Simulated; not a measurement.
# ThSb: a line through an energy map

One line of a two-coordinate grid on ThSb (Fm-3m, No. 225; 2 atoms in the cell): volume per atom is varied, at c/a of the conventional cell = 1.041.

Computed with an electronic-structure code (DFT PBEsol, scalar-relativistic, plane waves, PAW, unless a step's input says otherwise).

41 further runs of the same task are left out: 41 set aside as unsound or not needed.

## (1) Starting point

The structure is cubic, space group Fm-3m (No. 225). Conventional cell: a = 6.294 Å, b = 6.294 Å, c = 6.294 Å, α = 90.00°, β = 90.00°, γ = 90.00°. Around Th (site symmetry m-3m) lie 6 Sb at 3.15 Å. Sb (site symmetry m-3m) is surrounded by 6 Th at 3.15 Å.

Coordinates:

```cif
data_structure
_symmetry_space_group_name_H-M 'Fm-3m'
_symmetry_Int_Tables_number 225
_cell_length_a 6.2942
_cell_length_b 6.2942
_cell_length_c 6.2942
_cell_angle_alpha 90.000
_cell_angle_beta 90.000
_cell_angle_gamma 90.000
_cell_volume 249.36
loop_
_atom_site_label
_atom_site_type_symbol
_atom_site_symmetry_multiplicity
_atom_site_Wyckoff_symbol
_atom_site_fract_x
_atom_site_fract_y
_atom_site_fract_z
_atom_site_occupancy
Th1 Th 4 b 0.50000 0.00000 0.00000 1
Sb1 Sb 4 a 0.00000 0.00000 0.00000 1
```

This cell was relaxed beforehand with the same method: volume 31.17 Å³/atom, gap on the mesh none (metal).

## (2) The scan

The energy is mapped over volume and the cell's shape.

The axes are (1) volume per atom: 9 values from 30.38 to 36.71 Å³; (2) c/a of the conventional cell: 9 values from 0.923 to 1.083.

Nothing else is relaxed (symmetry fixes all fractional coordinates). Energies count from the relaxed crystal. Points are written as (first, second).

## (3) Point (31.17 Å³, 1.041)

The input, input.yaml:

```yaml
crystal:
  lattice:
    - [0.0, 3.1053309845, 3.2323390218]
    - [3.1053309845, 0.0, 3.2323390218]
    - [3.1053309845, 3.1053309845, 0.0]
  atoms:
    - { symbol: Th, position: [0.5, 0.5, 0.5] }
    - { symbol: Sb, position: [0.0, 0.0, 0.0] }
basis:
  ecutwfc: 420
kpoints:
  mp_grid: { grid: [14, 14, 14] }
hamiltonian:
  xc: pbesol
scf:
  occupations: { method: gaussian, width: 0.15 }
output:
  forces: true
  stress: true
  eigenvalues: true
```

Run with:

```
$ dft run input.yaml --threads 2 --pin off --max-ram 5120MiB --backend cpu --events-out ev --progress --plain --runs-dir out
```

The program printed, cut to the lines that bear on the results:

```text
Warning: RAYON_NUM_THREADS=2 ignored (pool sized by the plan → 2); use --threads N
[...]
Pseudopotentials: kind: paw
Pseudopotential: Th, paw, valence charge 12, recommended cutoff 420 eV (normal), Th.paw
Pseudopotential: Sb, paw, valence charge 15, recommended cutoff 420 eV (normal), Sb.paw
Functional definition: PBEsol
[...]
Crystal: 2 atoms, lattice volume = 62.339 Å³
Basis set: ecut = 420 eV, 1243 PW (Γ), exchange–correlation on 60×60×60 points (8 copies of the dense FFT grid, shifted against one another)
Bands: 18, of which v1, the nominal top of the filled ones, is band 14 counted from 1 (13 counted from 0)
Symmetry: 16 space group operations
Space group: I4/mmm (ITA 139), of the structure as read, at distance tolerance 4.0e-5 Å
k-points: 244 of 2744
[...]
SCF iter   1: F=—  HF=-19465.980743 eV  |F-HF|=—  |Δ(HF+E_count)|=         —  Δρ=2.00e-3  dr2=1.31e-3  ethr=1.77e-3  ⟨swp⟩=4.8  Hψ=19086  notcnv=0
[...]
SCF iter   6: F=-19465.978813 eV  HF=-19465.978813 eV  |F-HF|=6.19e-8  |Δ(HF+E_count)|=   1.13e-7  Δρ=1.30e-5  dr2=8.29e-8  ethr=3.70e-10  ⟨swp⟩=5.2  Hψ=22181  notcnv=0
[...]
SCF converged after 6 iterations
Free energy (F): -19465.978813 eV
[...]
E sigma→0 (E₀):  -19465.969977 eV
Entropy (-TS):   -0.017672 eV (-8.836 meV/atom)
Fermi energy:    13.002010 eV
[...]
--- Forces (eV/Å), atoms counted from 1 ---
  atom   1  Th     0.00000000    -0.00000000    -0.00000000
  atom   2  Sb     0.00000000     0.00000000     0.00000000
[...]
--- Stress (GPa, compression-positive) ---
        2.999794       0.000000      -0.000000
        0.000000       2.999794      -0.000000
       -0.000000      -0.000000      -4.775351
  P = ⅓ Tr σ = 0.4081 GPa (4.081 kbar)
--- Band table (eV; the first three rows and the last of 244) ---
  k-point 0: bands = ["-27.1252", "-15.5321", "-15.5293", "-15.4837", "-15.4837", "-15.4784", "-4.9170", "-4.9170", "-4.8988", "2.5106", "11.7652", "11.8982", "11.8982", "12.7989", "13.1091", "13.1091", "13.7365", "13.9582"]
[...]
```

It took 8.4 s on 2 threads of Arm Neoverse V1, shared host; peak memory 0.52 GiB.

That is 21 meV/atom from the zero.

## (4) The run at (31.96 Å³, 1.041)

input.yaml, as its differences from that of step 3:

```diff
@@ -2,5 +2,5 @@
   lattice:
-    - [0.0, 3.1053309845, 3.2323390218]
-    - [3.1053309845, 0.0, 3.2323390218]
-    - [3.1053309845, 3.1053309845, 0.0]
+    - [0.0, 3.1314223446, 3.2594975185]
+    - [3.1314223446, 0.0, 3.2594975185]
+    - [3.1314223446, 3.1314223446, 0.0]
   atoms:
```

Run with:

```
$ dft run input.yaml --threads 2 --pin off --max-ram 5120MiB --backend cpu --events-out ev --progress --plain --runs-dir out
```

The program printed, cut to the lines that bear on the results:

```text
[...]
SCF converged after 6 iterations
Free energy (F): -19465.972270 eV
[...]
E sigma→0 (E₀):  -19465.963210 eV
Entropy (-TS):   -0.018121 eV (-9.061 meV/atom)
Fermi energy:    12.635793 eV
[...]
--- Forces (eV/Å), atoms counted from 1 ---
  atom   1  Th     0.00000000     0.00000000    -0.00000000
  atom   2  Sb    -0.00000000    -0.00000000     0.00000000
[...]
--- Stress (GPa, compression-positive) ---
        0.618470       0.000000       0.000000
        0.000000       0.618470       0.000000
        0.000000       0.000000      -6.288131
  P = ⅓ Tr σ = -1.6837 GPa (-16.837 kbar)
--- Band table (eV; the first three rows and the last of 244) ---
  k-point 0: bands = ["-27.5820", "-15.8971", "-15.8965", "-15.8534", "-15.8534", "-15.8468", "-5.3575", "-5.3575", "-5.3457", "2.2221", "11.4030", "11.5237", "11.5237", "12.4442", "12.7465", "12.7465", "13.3347", "13.5618"]
[...]
```

It took 7.6 s on 2 threads of Arm Neoverse V1, shared host; peak memory 0.52 GiB.

On the map this point reads 24 meV/atom.

## (5) Grid point (32.75 Å³, 1.041)

input.yaml, as its differences from that of step 4:

```diff
@@ -2,5 +2,5 @@
   lattice:
-    - [0.0, 3.1314223446, 3.2594975185]
-    - [3.1314223446, 0.0, 3.2594975185]
-    - [3.1314223446, 3.1314223446, 0.0]
+    - [0.0, 3.1570444179, 3.2861675346]
+    - [3.1570444179, 0.0, 3.2861675346]
+    - [3.1570444179, 3.1570444179, 0.0]
   atoms:
```

Run with:

```
$ dft run input.yaml --threads 2 --pin off --max-ram 5120MiB --backend cpu --events-out ev --progress --plain --runs-dir out
```

The program printed, cut to the lines that bear on the results:

```text
[...]
SCF converged after 6 iterations
Free energy (F): -19465.946444 eV
[...]
E sigma→0 (E₀):  -19465.937144 eV
Entropy (-TS):   -0.018600 eV (-9.300 meV/atom)
Fermi energy:    12.286256 eV
[...]
--- Forces (eV/Å), atoms counted from 1 ---
  atom   1  Th     0.00000000     0.00000000    -0.00000000
  atom   2  Sb    -0.00000000    -0.00000000    -0.00000000
[...]
--- Stress (GPa, compression-positive) ---
       -1.463748       0.000000       0.000000
        0.000000      -1.463748       0.000000
        0.000000       0.000000      -7.588409
  P = ⅓ Tr σ = -3.5053 GPa (-35.053 kbar)
--- Band table (eV; the first three rows and the last of 244) ---
  k-point 0: bands = ["-28.0185", "-16.2477", "-16.2462", "-16.2070", "-16.2070", "-16.1992", "-5.7789", "-5.7789", "-5.7727", "1.9482", "11.0580", "11.1672", "11.1672", "12.1059", "12.4004", "12.4004", "12.9516", "13.1812"]
[...]
```

Run time: 7.9 s. Hardware: 2 threads of Arm Neoverse V1, shared host; peak memory 0.53 GiB.

On the map this point reads 37 meV/atom.

## (6) Grid point (33.55 Å³, 1.041)

input.yaml, as its differences from that of step 5:

```diff
@@ -2,5 +2,5 @@
   lattice:
-    - [0.0, 3.1570444179, 3.2861675346]
-    - [3.1570444179, 0.0, 3.2861675346]
-    - [3.1570444179, 3.1570444179, 0.0]
+    - [0.0, 3.1822888408, 3.3124444544]
+    - [3.1822888408, 0.0, 3.3124444544]
+    - [3.1822888408, 3.1822888408, 0.0]
   atoms:
```

Run with:

```
$ dft run input.yaml --threads 2 --pin off --max-ram 5120MiB --backend cpu --events-out ev --progress --plain --runs-dir out
```

The program printed, cut to the lines that bear on the results:

```text
Warning: RAYON_NUM_THREADS=2 ignored (pool sized by the plan → 2); use --threads N
[...]
[... 4 set-up lines as earlier in the session ...]
[...]
Crystal: 2 atoms, lattice volume = 67.090 Å³
Basis set: ecut = 420 eV, 1315 PW (Γ), exchange–correlation on 64×64×64 points (8 copies of the dense FFT grid, shifted against one another)
Bands: 18, of which v1, the nominal top of the filled ones, is band 14 counted from 1 (13 counted from 0)
[... 1 set-up line as earlier in the session ...]
Space group: I4/mmm (ITA 139), of the structure as read, at distance tolerance 4.1e-5 Å
k-points: 244 of 2744
[...]
SCF iter   1: F=—  HF=-19465.905663 eV  |F-HF|=—  |Δ(HF+E_count)|=         —  Δρ=1.77e-3  dr2=1.10e-3  ethr=1.77e-3  ⟨swp⟩=4.7  Hψ=18798  notcnv=0
[...]
SCF iter   6: F=-19465.903748 eV  HF=-19465.903748 eV  |F-HF|=4.54e-8  |Δ(HF+E_count)|=   1.71e-7  Δρ=1.08e-5  dr2=5.97e-8  ethr=3.70e-10  ⟨swp⟩=5.5  Hψ=23917  notcnv=0
[...]
SCF converged after 6 iterations
Free energy (F): -19465.903748 eV
[...]
E sigma→0 (E₀):  -19465.894193 eV
Entropy (-TS):   -0.019110 eV (-9.555 meV/atom)
Fermi energy:    11.951270 eV
[...]
--- Forces (eV/Å), atoms counted from 1 ---
  atom   1  Th     0.00000000     0.00000000     0.00000000
  atom   2  Sb    -0.00000000     0.00000000     0.00000000
[...]
--- Stress (GPa, compression-positive) ---
       -3.289103       0.000000       0.000000
        0.000000      -3.289103       0.000000
        0.000000       0.000000      -8.707031
  P = ⅓ Tr σ = -5.0951 GPa (-50.951 kbar)
--- Band table (eV; the first three rows and the last of 244) ---
  k-point 0: bands = ["-28.4371", "-16.5848", "-16.5815", "-16.5463", "-16.5463", "-16.5375", "-6.1833", "-6.1833", "-6.1824", "1.6870", "10.7280", "10.8265", "10.8265", "11.7816", "12.0687", "12.0687", "12.5848", "12.8145"]
[...]
```

Run time: 7.9 s. Hardware: 2 threads of Arm Neoverse V1, shared host; peak memory 0.53 GiB.

That is 58 meV/atom from the zero.

## (7) Grid point (34.34 Å³, 1.041)

input.yaml, as its differences from that of step 6:

```diff
@@ -2,5 +2,5 @@
   lattice:
-    - [0.0, 3.1822888408, 3.3124444544]
-    - [3.1822888408, 0.0, 3.3124444544]
-    - [3.1822888408, 3.1822888408, 0.0]
+    - [0.0, 3.2071389776, 3.3383109618]
+    - [3.2071389776, 0.0, 3.3383109618]
+    - [3.2071389776, 3.2071389776, 0.0]
   atoms:
@@ -20 +20,5 @@
   eigenvalues: true
+  write_density: true
+  write_potential: true
+  elf: true
+  volumetric_format: npy
```

Run with:

```
$ dft run input.yaml --threads 2 --pin off --max-ram 5120MiB --backend cpu --events-out ev --progress --plain --runs-dir out
```

The program printed, cut to the lines that bear on the results:

```text
Warning: RAYON_NUM_THREADS=2 ignored (pool sized by the plan → 2); use --threads N
[...]
[... 4 set-up lines as earlier in the session ...]
[...]
Crystal: 2 atoms, lattice volume = 68.674 Å³
Basis set: ecut = 420 eV, 1379 PW (Γ), exchange–correlation on 64×64×64 points (8 copies of the dense FFT grid, shifted against one another)
Bands: 18, of which v1, the nominal top of the filled ones, is band 14 counted from 1 (13 counted from 0)
[... 2 set-up lines as earlier in the session ...]
k-points: 244 of 2744
[...]
SCF iter   1: F=—  HF=-19465.848181 eV  |F-HF|=—  |Δ(HF+E_count)|=         —  Δρ=1.76e-3  dr2=1.09e-3  ethr=1.77e-3  ⟨swp⟩=4.6  Hψ=18713  notcnv=0
[...]
SCF iter   6: F=-19465.846373 eV  HF=-19465.846373 eV  |F-HF|=6.16e-8  |Δ(HF+E_count)|=   1.98e-7  Δρ=1.22e-5  dr2=7.48e-8  ethr=3.70e-10  ⟨swp⟩=9.3  Hψ=35247  notcnv=0
[...]
SCF converged after 6 iterations
Free energy (F): -19465.846373 eV
[...]
E sigma→0 (E₀):  -19465.836548 eV
Entropy (-TS):   -0.019649 eV (-9.824 meV/atom)
Fermi energy:    11.630284 eV
[...]
--- Forces (eV/Å), atoms counted from 1 ---
  atom   1  Th     0.00000000     0.00000000     0.00000000
  atom   2  Sb    -0.00000000     0.00000000     0.00000000
[...]
--- Stress (GPa, compression-positive) ---
       -4.885784       0.000000       0.000000
        0.000000      -4.885784       0.000000
        0.000000       0.000000      -9.665423
  P = ⅓ Tr σ = -6.4790 GPa (-64.790 kbar)
--- Band table (eV; the first three rows and the last of 244) ---
  k-point 0: bands = ["-28.8382", "-16.9083", "-16.9034", "-16.8718", "-16.8718", "-16.8622", "-6.5752", "-6.5713", "-6.5713", "1.4377", "10.4124", "10.5009", "10.5009", "11.4711", "11.7509", "11.7509", "12.2337", "12.4615"]
[...]
```

It took 13 s on 2 threads of Arm Neoverse V1, shared host; peak memory 0.54 GiB.

Axes a, b and c in the maps are those of this run's conventional cell (a, b, c = 4.536, 4.536, 6.677 Å).

Density in a lattice plane of the grid's cell (edges 4.54 and 6.68 Å, at 0.000 of the third edge), which holds Th and Sb.

Ten even steps from '0' (0.04 e/Å³) to '9' (23.14 e/Å³):
```
5300000000000003
1000000000000000
0000000000000000
0000000000000000
0000000000000000
0000000000000000
0000000000000000
0000000000000000
0000000000000000
0000000000000000
0000000000000000
0000000000000000
0000000000000000
0000000000000000
0000000000000000
0000000000000000
0000000000000000
1000000000000000
5300000000000003
9610000000000016
```
Columns run along the first of these edges and rows up along the second, over one cell in 16 and 20 even steps from the bottom left corner. Atoms in the plane (fractional): Th at (0.00, 0.50), Sb at (0.00, 0.00).

ELF in the same plane.

Ten even steps from '0' (0.00) to '9' (0.82):
```
0024675323576420
2245775323577542
4557764222467755
6666543212345666
3333222111222333
3321111111111123
8863111121111368
8998311121113899
1499621222126994
0079721222127970
1499621222126994
8998311121113899
8863111121111368
3321111111111123
3333222111222333
6666543212345666
4557764222467755
2245775323577542
0024675323576420
0013576323675310
```
Columns run along the first of these edges and rows up along the second, over one cell in 16 and 20 even steps from the bottom left corner. Atoms in the plane (fractional): Th at (0.00, 0.50), Sb at (0.00, 0.00).

Both are smooth fields of the valence electrons: close to the nuclei they are not physical.

Outside the cores ELF peaks at 0.63 beside Sb, off the lines to its neighbours, 1.4 Å from Sb.

On the map this point reads 87 meV/atom.

## (8) Grid point (35.13 Å³, 1.041)

The input, input.yaml:

```yaml
crystal:
  lattice:
    - [0.0, 3.2316098723, 3.3637827161]
    - [3.2316098723, 0.0, 3.3637827161]
    - [3.2316098723, 3.2316098723, 0.0]
  atoms:
    - { symbol: Th, position: [0.5, 0.5, 0.5] }
    - { symbol: Sb, position: [0.0, 0.0, 0.0] }
basis:
  ecutwfc: 420
kpoints:
  mp_grid: { grid: [14, 14, 14] }
hamiltonian:
  xc: pbesol
scf:
  occupations: { method: gaussian, width: 0.15 }
output:
  forces: true
  stress: true
  eigenvalues: true
```

Run with:

```
$ dft run input.yaml --threads 2 --pin off --max-ram 5120MiB --backend cpu --events-out ev --progress --plain --runs-dir out
```

The program printed, cut to the lines that bear on the results:

```text
[...]
SCF converged after 6 iterations
Free energy (F): -19465.776230 eV
[...]
E sigma→0 (E₀):  -19465.766122 eV
Entropy (-TS):   -0.020216 eV (-10.108 meV/atom)
Fermi energy:    11.322377 eV
[...]
--- Forces (eV/Å), atoms counted from 1 ---
  atom   1  Th     0.00000000     0.00000000     0.00000000
  atom   2  Sb    -0.00000000     0.00000000     0.00000000
[...]
--- Stress (GPa, compression-positive) ---
       -6.280990       0.000000       0.000000
        0.000000      -6.280990       0.000000
        0.000000       0.000000     -10.483818
  P = ⅓ Tr σ = -7.6819 GPa (-76.819 kbar)
--- Band table (eV; the first three rows and the last of 244) ---
  k-point 0: bands = ["-29.2229", "-17.2190", "-17.2127", "-17.1845", "-17.1845", "-17.1741", "-6.9520", "-6.9438", "-6.9438", "1.1996", "10.1104", "10.1896", "10.1896", "11.1733", "11.4462", "11.4462", "11.8969", "12.1215"]
[...]
```

It took 8.5 s on 2 threads of Arm Neoverse V1, shared host; peak memory 0.54 GiB.

On the map this point reads 122 meV/atom.

## (9) The run at (35.92 Å³, 1.041)

input.yaml, as its differences from that of step 8:

```diff
@@ -2,5 +2,5 @@
   lattice:
-    - [0.0, 3.2316098723, 3.3637827161]
-    - [3.2316098723, 0.0, 3.3637827161]
-    - [3.2316098723, 3.2316098723, 0.0]
+    - [0.0, 3.2557156711, 3.388874442]
+    - [3.2557156711, 0.0, 3.388874442]
+    - [3.2557156711, 3.2557156711, 0.0]
   atoms:
```

Run with:

```
$ dft run input.yaml --threads 2 --pin off --max-ram 5120MiB --backend cpu --events-out ev --progress --plain --runs-dir out
```

The program printed, cut to the lines that bear on the results:

```text
[...]
SCF converged after 7 iterations
Free energy (F): -19465.694998 eV
[...]
E sigma→0 (E₀):  -19465.684592 eV
Entropy (-TS):   -0.020813 eV (-10.406 meV/atom)
Fermi energy:    11.026681 eV
[...]
--- Forces (eV/Å), atoms counted from 1 ---
  atom   1  Th     0.00000000     0.00000000     0.00000000
  atom   2  Sb    -0.00000000     0.00000000     0.00000000
[...]
--- Stress (GPa, compression-positive) ---
       -7.498318       0.000000       0.000000
        0.000000      -7.498318       0.000000
        0.000000       0.000000     -11.179725
  P = ⅓ Tr σ = -8.7255 GPa (-87.255 kbar)
--- Band table (eV; the first three rows and the last of 244) ---
  k-point 0: bands = ["-29.5919", "-17.5181", "-17.5105", "-17.4853", "-17.4853", "-17.4742", "-7.3139", "-7.3017", "-7.3017", "0.9716", "9.8211", "9.8915", "9.8915", "10.8874", "11.1536", "11.1536", "11.5736", "11.7939"]
[...]
```

Run time: 10 s. Hardware: 2 threads of Arm Neoverse V1, shared host; peak memory 0.55 GiB.

That is 163 meV/atom from the zero.

## (10) Grid point (36.71 Å³, 1.041)

input.yaml, as its differences from that of step 9:

```diff
@@ -2,5 +2,5 @@
   lattice:
-    - [0.0, 3.2557156711, 3.388874442]
-    - [3.2557156711, 0.0, 3.388874442]
-    - [3.2557156711, 3.2557156711, 0.0]
+    - [0.0, 3.2794696943, 3.4136000048]
+    - [3.2794696943, 0.0, 3.4136000048]
+    - [3.2794696943, 3.2794696943, 0.0]
   atoms:
```

Run with:

```
$ dft run input.yaml --threads 2 --pin off --max-ram 5120MiB --backend cpu --events-out ev --progress --plain --runs-dir out
```

The program printed, cut to the lines that bear on the results:

```text
[...]
SCF converged after 7 iterations
Free energy (F): -19465.604161 eV
[...]
E sigma→0 (E₀):  -19465.593442 eV
Entropy (-TS):   -0.021438 eV (-10.719 meV/atom)
Fermi energy:    10.742487 eV
[...]
--- Forces (eV/Å), atoms counted from 1 ---
  atom   1  Th     0.00000000     0.00000000     0.00000000
  atom   2  Sb    -0.00000000     0.00000000     0.00000000
[...]
--- Stress (GPa, compression-positive) ---
       -8.558418       0.000000       0.000000
        0.000000      -8.558418       0.000000
        0.000000       0.000000     -11.768040
  P = ⅓ Tr σ = -9.6283 GPa (-96.283 kbar)
--- Band table (eV; the first three rows and the last of 244) ---
  k-point 0: bands = ["-29.9462", "-17.8054", "-17.7967", "-17.7743", "-17.7743", "-17.7626", "-7.6615", "-7.6457", "-7.6457", "0.7533", "9.5437", "9.6060", "9.6060", "10.6128", "10.8724", "10.8724", "11.2628", "11.4780"]
[...]
```

Wall time 9.1 s (2 threads of Arm Neoverse V1, shared host); peak memory 0.55 GiB.

Energy on the map's scale: 208 meV/atom.

## (11) What came out

```
volume per atom (Å³)  step  energy (meV/atom)  slope (meV/atom per Å³)  pressure (GPa)
               30.38     –                 28                      −17             2.8
               31.17     3                 21                       −3             0.4
               31.96     4                 24                       11            −1.7
               32.75     5                 37                       22            −3.5
               33.55     6                 58                       32            −5.1
               34.34     7                 87                       40            −6.5
               35.13     8                122                       48            −7.7
               35.92     9                163                       54            −8.7
               36.71    10                208                       60            −9.6
```

Energies count from the relaxed crystal. Rows without a step come from runs not printed here or follow by symmetry. Slopes come from the forces (and the stress, where the cell changes), not from differences of energies.

In words: The lowest point of the line is at 31.17 Å³, 21 meV/atom from the zero. Energies and slopes round the minimum, fitted together, put the minimum at 31.317 Å³, with a curvature of about 17 meV/atom per (Å³)². V·d²E/dV² there is about 86 GPa, a bulk modulus under this line's constraint. The highest point computed, at 36.71 Å³, lies 187 meV/atom above the lowest. This is one cut through a surface in two coordinates; the map's lowest point lies off it. Spin-orbit coupling is left out for Sb, Th.
